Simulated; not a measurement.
## Relaxing an invented ZrNb2B4 structure

Computed with DFT PBE, scalar-relativistic, plane waves, PAW. Cutoff 420 eV, Gaussian smearing, Γ-centred meshes. Cell and atoms relax first on a coarse mesh, the cell is then made exact in the group found at 0.06 to 0.08 Å, and last on a converged mesh; the steps can't lower the symmetry of their start. No spin polarisation.

This trial cell of ZrNb2B4 was written down by chemical analogy (Immm, No. 71). Its size is a guess.

```
Zr Nb B
1.0
    -1.59000    1.66500    7.20000
     1.59000   -1.66500    7.20000
     1.59000    1.66500   -7.20000
Zr Nb B
1 2 4
Cartesian
  1.5900 0.0000 0.0000
  0.0000 0.0000 11.8080
  0.0000 0.0000 2.5920
  0.0000 1.6650 0.8064
  1.5900 0.0000 6.3936
  0.0000 0.0000 9.0000
  0.0000 0.0000 5.4000
```

Energies over the elements count from the elements' standard structures at the same level, with no fitted energy shifts.

Problem. Describe the relaxed structure.

Solution. The symmetry stays Immm (No. 71). The volume per atom grows by 0.5 %, from 10.9 to 11.0 Å³. The shortest distance goes from 1.61 Å (B–B) to 1.86 Å (B–B). Conventional cell: a = 3.178 Å, b = 3.387 Å, c = 14.246 Å. Around Zr lie 12 B at 2.50–2.55 Å, 4 Nb at 3.09 Å and 2 Zr at 3.18 Å; Nb is surrounded by 7 B at 2.41–2.56 Å, 4 Nb at 2.95 Å and 2 Zr at 3.09 Å; B on its first site has 3 B at 1.86–1.87 Å, 2 Nb at 2.41 Å and 4 Zr at 2.50 Å; B on its second site is surrounded by 2 B at 1.86 Å, 5 Nb at 2.44–2.56 Å and 2 Zr at 2.55 Å.

Space group Immm (No. 71). a = 3.178 Å, b = 3.387 Å, c = 14.246 Å, α = 90.00°, β = 90.00°, γ = 90.00°
| atom | site | symmetry | x | y | z |
| --- | --- | --- | --- | --- | --- |
| Zr | 2b | mmm | 0.5000 | 0.0000 | 0.0000 |
| Nb | 4i | mm2 | 0.0000 | 0.0000 | 0.8139 |
| B | 4j | mm2 | 0.5000 | 0.0000 | 0.5657 |
| B | 4i | mm2 | 0.0000 | 0.0000 | 0.6339 |

Problem. Give its energy and gap.

Solution. The energy over the elements is −0.87 eV/atom. The gap on the 14×14×14 mesh of the 7-atom cell is 0 eV (a metal).

It lies below the elements, which doesn't yet make it stable against other compounds or structures.

The last run used Gaussian smearing of 0.10 eV. A later test with randomly moved atoms came back to the same energy, though modes that don't fit the test's cell weren't probed.

Wall-clock times with 7 atoms in the input, where recorded: PBE single point, 45 s; PBE cell relaxation (2 runs), 50 s to 5.4 min each. They ran on one thread of Intel Xeon Platinum 8488C (Sapphire Rapids). Launch command: `dft run input.yaml --threads 1 --pin off --max-ram 2560MiB --backend cpu --events-out ev --progress --plain --runs-dir out`. Each time covers all that its run computed. The hosts were shared, so the times are rough. The program was a development build.
